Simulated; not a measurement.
# ZnWO$_{4}$ (F-43m) at 4 levels of theory

One geometry, relaxed with PBE; plane waves with PAW potentials, scalar-relativistic unless the row names spin-orbit coupling. No spin polarisation but for the spin–orbit row. +U rows take U_eff W 6.20 eV on the d shells. Gaps are the least over mesh and band path; pressure is positive in compression, and isn't given for hybrids.

```yaml
crystal:
  lattice:
    - [0.00000, 4.29778, 4.29778]
    - [4.29778, 0.00000, 4.29778]
    - [4.29778, 4.29778, 0.00000]
  atoms:
    - { symbol: Zn, position: [0.75000, 0.75000, 0.75000] }
    - { symbol: W, position: [0.00000, 0.00000, 0.00000] }
    - { symbol: O, position: [0.35929, 0.88024, 0.88024] }
    - { symbol: O, position: [0.88024, 0.88024, 0.88024] }
    - { symbol: O, position: [0.88024, 0.88024, 0.35929] }
    - { symbol: O, position: [0.88024, 0.35929, 0.88024] }
```

```tsv
level	cutoff (eV)	k mesh	gap (eV)	pressure (GPa)
PBE	420	6×6×6	5.06	0.0
HSE06	420	4×4×4	6.60	-
PBE with spin-orbit coupling	420	6×6×6	5.02	-0.1
PBE+U	420	6×6×6	4.96	0.3
```

Spin-orbit coupling matters for the bands of heavy elements and enters only rows that name it.

It was reached by relaxing an invented guess, and it needn't be the stable form of this composition.

Wall-clock times with 6 atoms in the input, where recorded: PBE cell relaxation, 13 s; PBE single point, 66 s; PBE single point with spin-orbit coupling, 68 s; PBE+U single point, 70 s; HSE06 single point, 6.6 min. They ran on one thread of Intel Xeon 6975P-C (Granite Rapids). The times give a sense of scale, and aren't a controlled comparison. The hosts were shared, and the program was a development build.
